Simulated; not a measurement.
# What DFT gives for CaZn₂In₂

```yaml
crystal:
  lattice:
    - [4.41938, -0.04464, 0.00690]
    - [-2.24835, 3.84594, -0.00803]
    - [0.01160, -0.00888, 7.47868]
  atoms:
    - { symbol: Zn, position: [0.36581, 0.68300, 0.64506] }
    - { symbol: Zn, position: [0.68357, 0.33653, 0.29742] }
    - { symbol: Ca, position: [0.99627, 0.95612, 0.98293] }
    - { symbol: In, position: [0.28056, 0.55304, 0.26089] }
    - { symbol: In, position: [0.74832, 0.35933, 0.76311] }
```

Method: r2SCAN, no spin polarisation; PAW, plane waves to 500 eV, 5×5×3 (shifted by 0.5, 0.5, 0.5 steps) mesh, fermi-dirac occupations (width 0.0551 eV), atoms fixed.

(1) What is the formation energy?

(2) What does the stress say?

(3) What do density and ELF say about some of the short contacts?

(4) What happens at the Fermi level?

(5) Which atom feels the largest force, and which way?

Origin: a known structure type with other elements, at an estimated volume, so it need not be a known compound. Caveats: the k mesh is coarse if the cell is a metal; atoms or cell far from equilibrium.

Results:

(1) 0.18 eV an atom against the elements' usual phases (free molecules for gases, crystals otherwise, with no correction for O₂ or N₂), so at this geometry it isn't bound against them. Relaxing would lower it.

(2) The pressure is 4.6 GPa (compression positive), so with the atoms held at these fractions the cell would first expand; the forces are large, so a full relaxation may end otherwise. The principal stresses -1.5, 3.8, 11.4 GPa differ, so its shape would change too.

(3) Zn–In at 2.31 Å: least valence density 0.51 e/Å³ and ELF 0.33 there. Ca–In at 2.82 Å: least valence density 0.19 e/Å³ and ELF 0.11 there. These are pseudo-fields; inside the PAW spheres they differ from the all-electron ones.

(4) It is a metal, with about 3.1 states/eV a cell as the mean within 0.25 eV of the Fermi level, mostly In p (77 %).

(5) The largest is on In4: 2.15 eV/Å, components (1.07, 1.82, 0.41). It makes 137° with the line to a nearest neighbour, Zn2 at 2.31 Å, pointing away from it.

The run behind this (5 atoms in its input) took 25 s on one thread (processor not recorded). The program was a development build.
